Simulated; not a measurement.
Level of theory: DFT PBE, scalar-relativistic, plane waves, PAW. All cells share a 420 eV cutoff and Γ-centred k meshes spaced at most about 0.3 Å⁻¹ (about 0.25 or finer for metals, 2π included). No spin polarisation in the final relaxations.

All energies are static (0 K, no zero-point motion).

Two relaxed structures of YAl₂F:

1.

```
Y Al F
1.0
     4.48401    0.00000    0.00000
     0.00000    3.17333    3.60279
     0.00000   -3.17333    3.60279
Y Al F
1 2 1
Direct
  0.00000 0.02268 0.02268
  0.50000 0.31227 0.31227
  0.00000 0.47334 0.47334
  0.00000 0.72415 0.72415
```

2.

```
Y Al F
1.0
     3.60926    0.00000    0.00000
     0.00000    3.60926    0.00000
     0.00000    0.00000   12.09840
Y Al F
2 4 2
Direct
  0.00000 0.50000 0.21914
  0.50000 0.00000 0.78086
  0.00000 0.00000 0.00000
  0.50000 0.50000 0.00000
  0.00000 0.50000 0.61525
  0.50000 0.00000 0.38475
  0.00000 0.00000 0.50000
  0.50000 0.50000 0.50000
```

**Question.** Which form is favoured at zero pressure, and by what margin per atom?

**Answer.** Cell 1 is lower, by 30 meV/atom. Cell 1 has space group Amm2 (No. 38), 25.6 Å³/atom and no gap on its mesh; cell 2 has space group P4/nmm (No. 129), 19.7 Å³/atom and no gap. Counting Al or Y atoms around F (for each partner element, those within 1.25 times its shortest distance or 1.15 times the sum of covalent radii, where it is the nearest in units of that sum or under 1.3; a plus sign parts groups by distance over the sum of covalent radii; the shortest distance is added where it exceeds 1.18 times the sum of covalent radii), cell 1 has F 1+1 and cell 2 has F 4 from 2.3 Å. The lower one is the more open, so pressure narrows the difference. In cell 1, Y has 1 F at 2.15 Å and 5 Al at 3.06–3.25 Å; around Al on its first site lie 2 Al at 2.52 Å and 2 Y at 3.06 Å; F has 1 Al at 1.81 Å and 1 Y at 2.15 Å; 1 more site not described. In cell 2, Y has 8 Al at 3.21–3.24 Å, 4 Y at 3.61 Å and 4 F at 3.85 Å; Al on a site of symmetry -4m2 has 4 Al at 2.55 Å and 4 Y at 3.21 Å; around F lie 4 Al at 2.28 Å, 4 F at 2.55 Å, 4 F at 3.61 Å and 4 Y at 3.85 Å; 1 more site not described. Both come from invented guesses. A third cell relaxed alike, in Ima2, lies 0.48 eV/atom below the lower of the two.

Cells relaxed within their symmetry can be saddle points.

Cost: 3 of the runs behind this (PBE cell relaxation; inputs of 4 to 8 atoms) took 87 s to 9.2 min of wall time each, on one thread of Arm Neoverse V1. Launch command: `dft run input.yaml --threads 1 --pin off --max-ram 2560MiB --backend cpu --events-out ev --progress --plain --runs-dir out`. The hosts were shared, so the times are rough. The program was a development build.
